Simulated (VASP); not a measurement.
# CuO (P6_3mc) in VASP: notebook

One crystal, CuO, is run at these levels: r2SCAN, MS2, r2SCAN+rVV10; tasks: relaxation of cell and atoms, relaxation of the atoms.

Everything below comes from runs of VASP 6.6.1. Logs are shortened: lines on timing, memory, paths and dates and some standing lists are left out, and cuts for length are marked.

### 1 The structure

It takes space group P6_3mc (No. 186, hexagonal). Conventional cell: a = 3.288 Å, b = 3.288 Å, c = 5.385 Å, α = 90.00°, β = 90.00°, γ = 120.00°. Cu (site symmetry 3m) is surrounded by 4 O at 2.01 to 2.02 Å. O (site symmetry 3m) is surrounded by 4 Cu at 2.01 to 2.02 Å.

Measurements of this composition are mostly on another form, of space group No. 15.

### 2 Relaxation of cell and atoms, r2SCAN

File INCAR:

```
PREC     = Accurate       # precision mode
ENCUT    = 600            # plane-wave cutoff, eV
EDIFF    = 1E-6           # SCF threshold, eV
ISMEAR   = 0              # smearing method
SIGMA    = 0.05           # smearing width, eV
LREAL    = False          # projectors in reciprocal space
LASPH    = True           # aspherical terms in the spheres
NELM     = 60             # most SCF steps
ALGO     = Normal         # electronic algorithm
ISIF     = 3              # what is computed and relaxed
LWAVE    = False          # write WAVECAR
LCHARG   = False          # write CHGCAR
METAGGA  = R2SCAN         # meta-GGA
LMIXTAU  = True         
IBRION   = 2              # ionic algorithm
NSW      = 40             # ionic steps
EDIFFG   = -0.005         # ionic threshold
```

File KPOINTS:

```
regular mesh
0
Gamma
  9 9 5
```

File POSCAR:

```
CuO
1.0
    3.2880244300      0.0000000000      0.0000000000
   -1.6440122100      2.8475126800      0.0000000000
    0.0000000000      0.0000000000      5.3850248600
Cu O
2 2
Direct
    0.6666666667      0.3333333333      0.0000000000
    0.3333333333      0.6666666667      0.5000000000
    0.6666666667      0.3333333333      0.6252000000
    0.3333333333      0.6666666667      0.1252000000
```

Potentials or basis: VASP PAW PBE potentials, release 64 (Cu, O).

On the command line:

```sh
> cat potpaw_PBE.64/Cu/POTCAR potpaw_PBE.64/O/POTCAR > POTCAR
> mpirun -np 1 vasp_std > vasp.out
```

OUTCAR:

```text
PREC = Accurate
   ENCUT = 600
   EDIFF = 1E-6
   ISMEAR = 0
   LREAL = False
   LASPH = True
   NELM = 60
   ISIF = 3
   METAGGA = R2SCAN
   IBRION = 2
   NSW = 40
   EDIFFG = -0.005

 ion  position               nearest neighbor table
   1  0.667  0.333  0.000-   4 2.01   4 2.01   4 2.01   3 2.02
   2  0.333  0.667  0.500-   3 2.01   3 2.01   3 2.01   4 2.02
   3  0.667  0.333  0.625-   2 2.01   2 2.01   2 2.01   1 2.02
   4  0.333  0.667  0.125-   1 2.01   1 2.01   1 2.01   2 2.02

  LATTYP: Found a hexagonal cell.
 ALAT       =     3.2880244300
 C/A-ratio  =     1.6377691148

  Lattice vectors:

 A1 = (   3.2880244300,   0.0000000000,   0.0000000000)
 A2 = (  -1.6440122100,   2.8475126800,   0.0000000000)
 A3 = (   0.0000000000,   0.0000000000,   5.3850248600)

Analysis of symmetry for initial positions (statically):
=====================================================================
 Subroutine PRICEL returns:
 Original cell was already a primitive cell.

 Routine SETGRP: Setting up the symmetry group for a
 hexagonal supercell.

 Subroutine GETGRP returns: Found 12 space group operations
 (whereof  6 operations were pure point group operations)
 out of a pool of 24 trial point group operations.

The static configuration has the point symmetry C_3v.
 The point group associated with its full space group is C_6v.

Analysis of symmetry for dynamics (positions and initial velocities):
=====================================================================
 Subroutine PRICEL returns:
 Original cell was already a primitive cell.

 Routine SETGRP: Setting up the symmetry group for a
 hexagonal supercell.

 Subroutine GETGRP returns: Found 12 space group operations
 (whereof  6 operations were pure point group operations)
 out of a pool of 24 trial point group operations.

The dynamic configuration has the point symmetry C_3v.
 The point group associated with its full space group is C_6v.

 Subroutine INISYM returns: Found 12 space group operations
 (whereof  6 operations are pure point group operations),
 and found     1 'primitive' translations

----------------------------------------------------------------------------------------

                                     Primitive cell

  volume of cell :      50.4183

  direct lattice vectors                    reciprocal lattice vectors
     3.288024430  0.000000000  0.000000000     0.304133993  0.175591843  0.000000000
    -1.644012210  2.847512680  0.000000000     0.000000000  0.351183686  0.000000000
     0.000000000  0.000000000  5.385024860     0.000000000  0.000000000  0.185700164

  length of vectors
     3.288024430  3.288024423  5.385024860     0.351183686  0.351183686  0.185700164

  position of ions in fractional coordinates (direct lattice)
     0.666666667  0.333333333  0.000000000
     0.333333333  0.666666667  0.500000000
     0.666666667  0.333333333  0.625200000
     0.333333333  0.666666667  0.125200000

  ion indices of the primitive-cell ions
   primitive index   ion index
                 1           1
                 2           2
                 3           3
                 4           4

----------------------------------------------------------------------------------------

 KPOINTS: regular mesh

Automatic generation of k-mesh.
 Grid dimensions read from file:
 generate k-points for:    9    9    5

 Generating k-lattice:

  Cartesian coordinates                     Fractional coordinates (reciprocal lattice)
     0.033792666  0.019510205  0.000000000     0.111111111 -0.000000000  0.000000000
     0.000000000  0.039020410  0.000000000     0.000000000  0.111111111  0.000000000
     0.000000000  0.000000000  0.037140033     0.000000000  0.000000000  0.200000000

  Length of vectors
     0.039020410  0.039020410  0.037140033

  Shift w.r.t. Gamma in fractional coordinates (k-lattice)
     0.000000000  0.000000000  0.000000000

 Subroutine IBZKPT returns following result:
 ===========================================

 Found     36 irreducible k-points:

 Following reciprocal coordinates:
            Coordinates               Weight
  0.000000  0.000000  0.000000      1.000000
  0.111111  0.000000  0.000000      6.000000
  0.222222  0.000000  0.000000      6.000000
  0.333333  0.000000  0.000000      6.000000
  0.444444  0.000000  0.000000      6.000000
  0.111111  0.111111  0.000000      6.000000
[... 16 lines left out ...]
  0.333333  0.222222  0.200000     24.000000
  0.333333  0.333333  0.200000      4.000000
 [... further k-points ...]
   k-points           NKPTS =     36   k-points in BZ     NKDIM =     36   number of bands    NBANDS=     21
   number of dos      NEDOS =    301   number of ions     NIONS =      4
   total plane-waves  NPLWV =  37632
   dimension x,y,z NGX =    28 NGY =   28 NGZ =   48
   dimension x,y,z NGXF=    56 NGYF=   56 NGZF=   96
   ions per type =               2   2
   NGX,Y,Z   is equivalent  to a cutoff of  14.16, 14.16, 14.82 a.u.
   NGXF,Y,Z  is equivalent  to a cutoff of  28.31, 28.31, 29.64 a.u.
 SYSTEM =  unknown system
   PREC   = accura    normal or accurate (medium, high low for compatibility)
   ISTART =      0    job   : 0-new  1-cont  2-samecut
   ICHARG =      2    charge: 1-file 2-atom 10-const
   ISPIN  =      1    spin polarized calculation?
   LNONCOLLINEAR =      F non collinear calculations
   LSORBIT =      F    spin-orbit coupling
   LASPH  =      T    aspherical Exc in radial PAW
   ENCUT  =  600.0 eV  44.10 Ry    6.64 a.u.   6.57  6.57 10.76*2*pi/ulx,y,z
   NELM   =     60;   NELMIN=  2; NELMDL= -5     # of ELM steps
   EDIFF  = 0.1E-05   stopping-criterion for ELM
   LREAL  =      F    real-space projection
   EDIFFG = -.5E-02   stopping-criterion for IOM
   NSW    =     40    number of steps for IOM
   IBRION =      2    ionic relax: 0-MD 1-quasi-New 2-CG
   NFREE  =      1    steps in history (QN), initial steepest desc. (CG)
   ISIF   =      3    stress and relaxation
   ISYM   =      2    0-nonsym 1-usesym 2-fastsym
   POTIM  = 0.5000    time-step for ionic-motion
   TEBEG  =    0.0;   TEEND  =   0.0 temperature during run
   PSTRESS=    0.0 pullay stress
   NELECT =      34.0000    total number of electrons
   NUPDOWN=      -1.0000    fix difference up-down
   EMIN   =  10.00;   EMAX   =-10.00  energy-range for DOS
   EFERMI =   0.00;   METHOD = LEGACY
   ISMEAR =     0;   SIGMA  =   0.05  broadening in eV -4-tet -1-fermi 0-gaus
   EFERMI_NEDOS =   21; number of points for ismear=-14 and -15
   IALGO  =     38    algorithm
   IMIX   =      4    mixing-type and parameters
     AMIX     =   0.40;   BMIX     =  1.00
     AMIX_MAG =   1.60;   BMIX_MAG =  1.00
  volume/ion in A,a.u.               =      12.60        85.06
  Fermi-wavevector in a.u.,A,eV,Ry     =   1.435616  2.712921 28.041522  2.060994
  Thomas-Fermi vector in A             =   2.554895
   LORBIT       =      0    0 simple, 1 ext, 2 COOP (PROOUT), +10 PAW based schemes
   METAGGA = R2SCAN    functional components
   LHFCALC =     F    Hartree Fock is set to
   AEXX    =    0.0000 exact exchange contribution
   IVDW    =     0    specifies the selected vdW correction
   LEPSILON=     F    determine dielectric tensor
   LRPA    =     F    only Hartree local field effects (RPA)
 conjugate gradient relaxation of ions
 non-spin polarized calculation
 Gauss-broadening in eV      SIGMA  =   0.05
  energy-cutoff  :      600.00
  volume of cell :       50.42
 maximum number of plane-waves:      1713
 NGX is ok and might be reduce to    28
   NGX = 13   NGY = 13   NGZ = 21

--------------------------------------- Ionic step        1  -------------------------------------------

 number of electron      33.9999990 magnetization

 Free energy of the ion-electron system (eV)
  ---------------------------------------------------
  ext. energy  EPLUGINS =         0.00000000
  ---------------------------------------------------
  free energy    TOTEN  =       -35.44673289 eV

  energy without entropy =      -35.43692726  energy(sigma->0) =      -35.44183008

 E-fermi :   2.7743     XC(G=0): -11.2211

 val. band max:        2.7704012092   @ k =   0.1111   0.1111   0.4000
 cond. band min:       2.7797422899   @ k =   0.3333   0.1111   0.2000
 fundamental gap:      0.0093410807
 Fermi energy:         2.7742879136

 k-point     1 :       0.0000    0.0000    0.0000
  band No.  band energies     occupation
      1     -16.5591      2.00000
      2     -16.0432      2.00000
      3      -2.7018      2.00000
      4      -1.6717      2.00000
      5      -1.6716      2.00000
      6      -1.6608      2.00000
[... 565 lines left out ...]
     20      11.2396      0.00000
     21      11.2824      0.00000

 [... further k-points ...]

------------------------ aborting loop because EDIFF is reached ----------------------------------------

  FORCE on cell =-STRESS in cart. coord.  units (eV):
  Direction    XX          YY          ZZ          XY          YZ          ZX
  --------------------------------------------------------------------------------------
  -------------------------------------------------------------------------------------
  Total       -4.6368506     -4.6368506     -4.1845066     -0.0000000      0.0000000      0.0000000
  in kB     -147.3483469   -147.3483464   -132.9739041     -0.0000003      0.0000000      0.0000000
  external PRESSURE =    -142.5568658 kB  Pullay stress =       0.0000000 kB
[... 95 lines left out ...]
  FREE ENERGIE OF THE ION-ELECTRON SYSTEM (eV)
  ---------------------------------------------------
  free  energy   TOTEN  =       -35.7284927818 eV

  energy  without entropy=      -35.7192983143  energy(sigma->0) =      -35.72389555

[... ionic steps 4 to 10 ...]

--------------------------------------- Ionic step       11  -------------------------------------------

 number of electron      34.0000001 magnetization

------------------------ aborting loop because EDIFF is reached ----------------------------------------
[... 71 lines left out ...]
--------------------------------------- Ionic step       13  -------------------------------------------

 number of electron      34.0000003 magnetization

 Free energy of the ion-electron system (eV)
  ---------------------------------------------------
  ext. energy  EPLUGINS =         0.00000000
  ---------------------------------------------------
  free energy    TOTEN  =       -35.75918170 eV

  energy without entropy =      -35.75346431  energy(sigma->0) =      -35.75632300

 E-fermi :   4.2024     XC(G=0): -11.9771

 val. band max:        4.2002833428   @ k =   0.3333   0.0000   0.2000
 cond. band min:       4.2049257363   @ k =   0.2222   0.2222   0.2000
 fundamental gap:      0.0046423934
 Fermi energy:         4.2023629182

 k-point     1 :       0.0000    0.0000    0.0000
  band No.  band energies     occupation
      1     -16.0762      2.00000
      2     -15.4493      2.00000
      3      -2.4473      2.00000
      4      -1.3718      2.00000
      5      -0.8817      2.00000
      6      -0.8816      2.00000
[... 565 lines left out ...]
     20      13.0735      0.00000
     21      13.5554      0.00000

 [... further k-points ...]

------------------------ aborting loop because EDIFF is reached ----------------------------------------

  FORCE on cell =-STRESS in cart. coord.  units (eV):
  Direction    XX          YY          ZZ          XY          YZ          ZX
  --------------------------------------------------------------------------------------
  -------------------------------------------------------------------------------------
  Total        0.0125211      0.0125211      0.0117621      0.0000000      0.0000000      0.0000000
  in kB        0.4516802      0.4516802      0.4243008      0.0000000      0.0000000      0.0000000
  external PRESSURE =       0.4425537 kB  Pullay stress =       0.0000000 kB
[... 19 lines left out ...]
  FREE ENERGIE OF THE ION-ELECTRON SYSTEM (eV)
  ---------------------------------------------------
  free  energy   TOTEN  =       -35.7591817029 eV

  energy  without entropy=      -35.7534643055  energy(sigma->0) =      -35.75632300

 reached required accuracy - stopping structural energy minimisation
```

It took 13 min on 1 thread of Intel Xeon 6975P-C (Granite Rapids), shared host; peak memory 0.24 GiB.

Results:

- Free energy: -35.7592 eV
- Relaxed volume: 11.10 Å³/atom
- Relaxed cell: a = 3.095 Å, b = 3.095 Å, c = 5.354 Å, α = 90.00°, β = 90.00°, γ = 120.00°
- Space group after relaxing (to 0.05 Å): P6_3mc (No. 186)
- Energy gained by relaxing: 78.1 meV/atom
- Ionic steps: 13
- Pressure after relaxing: 0.0 GPa
- Band gap on the k mesh: none (metal or under the smearing width)

The path:
```tsv
step	energy change (eV)	largest force (eV/Å)	pressure (GPa)	volume (Å³)
1	0.0000	0.0550	-14.26	50.42
2	-0.2301	0.1677	8.38	42.67
3	-0.2818	0.1239	0.04	44.75
4	-0.2816	0.1257	0.40	44.64
5	-0.2872	0.1435	0.41	44.62
6	-0.3015	0.1823	0.34	44.53
7	-0.3086	0.0412	-0.12	44.30
8	-0.3108	0.1145	0.03	44.39
9	-0.3068	0.2292	0.08	44.38
10	-0.3124	0.0014	0.05	44.39
11	-0.3124	0.0030	0.02	44.39
12	-0.3124	0.0007	0.05	44.40
13	-0.3124	0.0010	0.04	44.41
```

Final structure:
```xyz
4
Lattice="3.0949 0.0000 0.0000 -1.5475 2.6803 0.0000 0.0000 0.0000 5.3541" Properties=species:S:1:pos:R:3 pbc="T T T"
Cu    1.5475    0.8934    5.3013
Cu    0.0000    1.7869    2.6243
O     1.5475    0.8934    3.4002
O     0.0000    1.7869    0.7231
```

Caveat: the PAW data sets were made with another functional, which shifts forces and pressure a little; the run has no spin polarisation; semilocal functionals often make such compounds metallic where correlation or magnetic order opens a gap, which also shifts bond lengths. With open d or f shells a metallic result of r2SCAN can be an artefact of self-interaction; +U or a hybrid may open a gap.

### 3 Relaxation of cell and atoms, MS2

File INCAR:

```
SYSTEM = CuO
PREC = Accurate ; ENCUT = 600
EDIFF = 1E-6 ; ISMEAR = 0
SIGMA = 0.05 ; LREAL = .False.
LASPH = .True. ; NELM = 60
ALGO = Normal ; ISIF = 3
LWAVE = .False. ; LCHARG = .False.
METAGGA = MS2 ; LMIXTAU = .True.
IBRION = 2 ; NSW = 40
EDIFFG = -0.01
```

File KPOINTS:

```
Automatic mesh
0
Gamma
  9 9 5
  0 0 0
```

POSCAR is that of step 2.

Potentials or basis: VASP PAW PBE potentials, release 64 (Cu, O).

On the command line:

```sh
> cat potpaw_PBE.64/Cu/POTCAR potpaw_PBE.64/O/POTCAR > POTCAR
> mpirun -np 1 vasp_std > vasp.out
```

Wall time 16 min (1 thread of Intel Xeon 6975P-C (Granite Rapids), shared host); peak memory 0.24 GiB.

It converged, with:

```yaml
Free_energy: -26.9584 eV
Relaxed_volume: 11.04 Å³/atom
Relaxed_cell: a = 3.068 Å, b = 3.068 Å, c = 5.415 Å, α = 90.00°, β = 90.00°, γ = 120.00°
Space_group_after_relaxing_to_0.05_Å: P6_3mc (No. 186)
Energy_gained_by_relaxing: 79.2 meV/atom
Ionic_steps: 14
Pressure_after_relaxing: 0.1 GPa
Band_gap_on_the_k_mesh: none (metal or under the smearing width)
```

Step by step:
```tsv
step	energy change (eV)	largest force (eV/Å)	pressure (GPa)	volume (Å³)
1	0.0000	0.0793	-14.56	50.42
2	-0.2104	0.2011	9.01	42.51
3	-0.2756	0.1267	-0.30	44.88
4	-0.2754	0.1280	0.10	44.77
5	-0.2811	0.1299	0.01	44.76
6	-0.2979	0.1722	-0.57	44.73
7	-0.3159	0.0051	-1.60	44.62
8	-0.3149	0.0705	0.71	43.94
9	-0.3168	0.0234	-0.76	44.38
10	-0.3168	0.0376	-0.35	44.25
11	-0.3169	0.0009	-0.15	44.20
12	-0.3168	0.0159	0.01	44.18
13	-0.3168	0.0004	0.14	44.16
14	-0.3168	0.0012	0.11	44.16
```

Final structure:
```yaml
crystal:
  lattice:
    - [3.06850, 0.00000, 0.00000]
    - [-1.53425, 2.65740, 0.00000]
    - [0.00000, 0.00000, 5.41535]
  atoms:
    - { symbol: Cu, position: [0.66667, 0.33333, 0.98837] }
    - { symbol: Cu, position: [0.33333, 0.66667, 0.48837] }
    - { symbol: O, position: [0.66667, 0.33333, 0.63683] }
    - { symbol: O, position: [0.33333, 0.66667, 0.13683] }
```

Levels at points of the mesh, in eV from the Fermi level:
```csv
k point,band 14,band 15,band 16,band 17,band 18,band 19,band 20,band 21
"(0.00, 0.00, 0.00)",-0.21,-0.21,0.47,0.83,0.83,1.14,6.52,7.74
```

Caveat: the PAW data sets were made with another functional, which shifts forces and pressure a little; the run has no spin polarisation; semilocal functionals often make such compounds metallic where correlation or magnetic order opens a gap, which also shifts bond lengths.

[end of part 1 of 2]
